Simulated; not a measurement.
## Two states of NiF2

```
Ni F
1.0
     4.59356    0.00000    0.00000
     0.00000    4.59356    0.00000
     0.00000    0.00000    3.01958
Ni F
2 4
Direct
  0.00000 0.00000 0.00000
  0.50000 0.50000 0.50000
  0.30400 0.30400 0.00000
  0.69600 0.69600 0.00000
  0.80400 0.19600 0.50000
  0.19600 0.80400 0.50000
```

Single point with PBE, with U_eff = 3.92 eV on Ni d (all-electron-ortho-atomic projectors). Cutoff 420 eV, PAW datasets, 5×5×8 Γ-centred k mesh, fermi-dirac filling (width 0.0184 eV).

State A: Ni1 up, Ni2 up (collinear spin). State B: Ni1 up, Ni2 down (collinear spin).

Compare the two self-consistent states.

State B is lower by 11.2 meV an atom at zero smearing.

| state | free energy (meV/atom) | largest moment in a small sphere (μB) | net moment (μB/cell) | gap on mesh (eV) | pressure (GPa) | largest force (eV/Å) |
| --- | --- | --- | --- | --- | --- | --- |
| A | 11.2 | 1.72 | 4.00 | 3.31 | 13.8 | 0.20 |
| B | 0.0 | 1.70 | 0.00 | 3.97 | 13.3 | 0.23 |

Origin: a known structure type with other elements, at an estimated volume, so it need not be a known compound. Caveats: atoms or cell far from equilibrium; gaps of Fe, Co and Ni magnets come out low on these datasets; an odd or shifted mesh can miss the band edges, so this level's true gap may be smaller.

Timing: of two timed runs behind this (inputs of 6 atoms), the shorter took 55 s of wall time and the longer 83 s, on one thread (processor not recorded). The program was a development build.
